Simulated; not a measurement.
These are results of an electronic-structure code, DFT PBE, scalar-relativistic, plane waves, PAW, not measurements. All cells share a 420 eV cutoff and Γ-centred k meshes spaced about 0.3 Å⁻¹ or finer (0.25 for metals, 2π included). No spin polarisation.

Temperature and zero-point effects are left out.

Two relaxed structures of CsH:

1.

```
Cs H
1.0
     4.41873    0.00000    0.00000
    -2.20936    3.82673    0.00000
     0.00000    0.00000    7.88535
Cs H
2 2
Direct
  0.00000 0.00000 0.00000
  0.00000 0.00000 0.50000
  0.33333 0.66667 0.25000
  0.66667 0.33333 0.75000
```

2.

```
Cs H
1.0
     5.33561    0.00000    0.00000
    -2.66781    4.62077    0.00000
     0.00000    0.00000    6.41549
Cs H
2 2
Direct
  0.33333 0.66667 0.75000
  0.66667 0.33333 0.25000
  0.33333 0.66667 0.25000
  0.66667 0.33333 0.75000
```

Task: Which would you expect to be lower, and how large is the difference?

Result: Cell 2 is lower, by 9 meV/atom. Cell 1 has the nickel arsenide type, space group P6_3/mmc (No. 194), 33.3 Å³/atom and a gap of 2.33 eV on its mesh; cell 2 has space group P6_3/mmc (No. 194), 39.5 Å³/atom and a gap of 2.98 eV. Counting H atoms around Cs (those within 1.25 times the shortest such distance or 1.15 times the sum of covalent radii), cell 1 has Cs 6 and cell 2 has Cs 5. The lower one is the more open, so pressure narrows the difference. In cell 1, Cs is surrounded by 6 H at 3.22 Å; around H lie 6 Cs at 3.22 Å. In cell 2, around Cs lie 5 H at 3.08–3.21 Å; H has 5 Cs at 3.08–3.21 Å. Both come from trial cells of a structure search, whose lowest cell (rock salt type, Fm-3m, 33.5 Å³/atom) lies 22 meV/atom below the lower of the two. The part of the Crystallography Open Database at hand lists CsH in space group No. 225, which no cell shown has.

Kohn–Sham gaps at this level usually fall short of measured ones. With hydrogen, zero-point motion can shift such differences by 10 meV/atom or more. With atoms moved at random, cell 1 and cell 2 came back. Some candidate types were left out of the draw beforehand, so a known form may be missing.

Cost: 3 of the runs behind this (PBE cell relaxation; inputs of 2 to 4 atoms) needed 3 to 56 s of wall time each, on one thread of Arm Neoverse V1. Launch command: `dft run input.yaml --threads 1 --pin off --max-ram 2560MiB --backend cpu --events-out ev --progress --plain --runs-dir out`. The hosts were shared, and the program was a development build.
